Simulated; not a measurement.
**Y2CF2: the band gap up the ladder of functionals**

One table from this session's results is given with a row withheld; the runs are named, their logs left out.

The runs shown are made with an electronic-structure code. PAW datasets, plane waves. The cell comes from a prototype generator: it can be a known phase or a hypothetical one. Spin polarisation is off.

## The cell

The cell was relaxed beforehand with r2SCAN.

In-plane lattice: a = 3.565 Å, b = 3.565 Å, γ = 120.0°; thickness between the outer nuclei 5.05 Å. Near C stand 6 Y at 2.47 Å; near Y stand 3 F at 2.36 Å and 3 C at 2.47 Å; near F stand 3 Y at 2.36 Å.

As a file:

```cif
data_structure
_symmetry_space_group_name_H-M 'P 1'
_symmetry_Int_Tables_number 1
_cell_length_a 3.5654
_cell_length_b 3.5654
_cell_length_c 33.2000
_cell_angle_alpha 90.000
_cell_angle_beta 90.000
_cell_angle_gamma 120.000
_cell_volume 365.51
loop_
_atom_site_label
_atom_site_type_symbol
_atom_site_fract_x
_atom_site_fract_y
_atom_site_fract_z
_atom_site_occupancy
C1 C 0.00000 0.00000 0.30120 1
Y1 Y 0.33333 0.66667 0.34250 1
Y2 Y 0.66667 0.33333 0.25991 1
F1 F 0.66667 0.33333 0.37729 1
F2 F 0.33333 0.66667 0.22512 1
```
Periodic in the plane only; c spans the vacuum.

The first run:

Input file input.yaml:

```yaml
crystal:
  lattice:
    - [3.5654477584, 0.0, 0.0]
    - [-1.7827238792, 3.0877683347, 0.0]
    - [0.0, 0.0, 33.2]
  atoms:
    - { symbol: C, position: [0.0, 0.0, 0.3012048193] }
    - { symbol: "Y", position: [0.3333333333, 0.6666666667, 0.3424981064] }
    - { symbol: "Y", position: [0.6666666667, 0.3333333333, 0.2599115321] }
    - { symbol: F, position: [0.6666666667, 0.3333333333, 0.3772889538] }
    - { symbol: F, position: [0.3333333333, 0.6666666667, 0.2251206847] }
  periodic: [true, true, false]
kpoints:
  mp_grid: { grid: [12, 12, 1] }
  band_path:
    path:
      - [0, 0, 0]
      - [0.5, 0, 0]
      - [0.3333333333333, 0.3333333333333, 0]
      - [0, 0, 0]
    npoints: 10
hamiltonian:
  xc: pbe
scf:
  occupations: { method: fermi_dirac, width: 0.02 }
  n_extra_bands: 5
output:
  forces: true
  stress: true
  eigenvalues: true
```

Launch:

```bash
dft run input.yaml --threads 4 --pin off --max-ram 5529MiB --backend cpu --events-out ev --progress --plain --runs-dir out
```

Steps of the session up to this table: PBE band path; r2SCAN; HSE06; PBE+SOC at the same geometry; PBE0; LDA at the same geometry; r2SCANh at the same geometry.

One of the session's tables, all rows but one given; the rest of the session is left out.

```
  level  gap (eV)
    PBE      1.13
 r2SCAN         ?
  HSE06      1.92
PBE+SOC      1.13
   PBE0      2.62
    LDA      1.05
r2SCANh      1.97
```

Q: Estimate the row for r2SCAN from the others.

**Answer.** gap (eV): 1.42. In the column «gap (eV)» it lies between PBE+SOC (1.13) and HSE06 (1.92).

Meshes: PBE 12×12×1, r2SCAN 12×12×1, HSE06 6×6×1, PBE+SOC 12×12×1, PBE0 6×6×1, LDA 12×12×1, r2SCANh 6×6×1

The gap runs from 1.05 eV (LDA) to 2.62 eV (PBE0). Against HSE06, PBE is short by 0.79 eV, at 59 % of it, and r2SCAN 74 %. PBE0 lies 0.70 eV above HSE06, which differs from it by screening the long-range exchange.

Caveats from the session: Warnings in the runs' records: xc potential rough in thin density, stress exchange threshold loose, stress scf threshold loose.

Cost: 7 timed runs behind this (inputs of 5 atoms) took 4.2 s to 6 min of wall time each (median 31 s), on 4 threads of Arm Neoverse V2. Among them: LDA single point, 4.2 s; PBE band structure, 5.3 s; r2SCAN single point, 11 s; PBE0 single point, 1.9 min; HSE06 single point, 2 min; r2SCANh single point, 6 min. The times give a sense of scale, and aren't a controlled comparison. The hosts were shared, so the times are rough. The program was a development build.
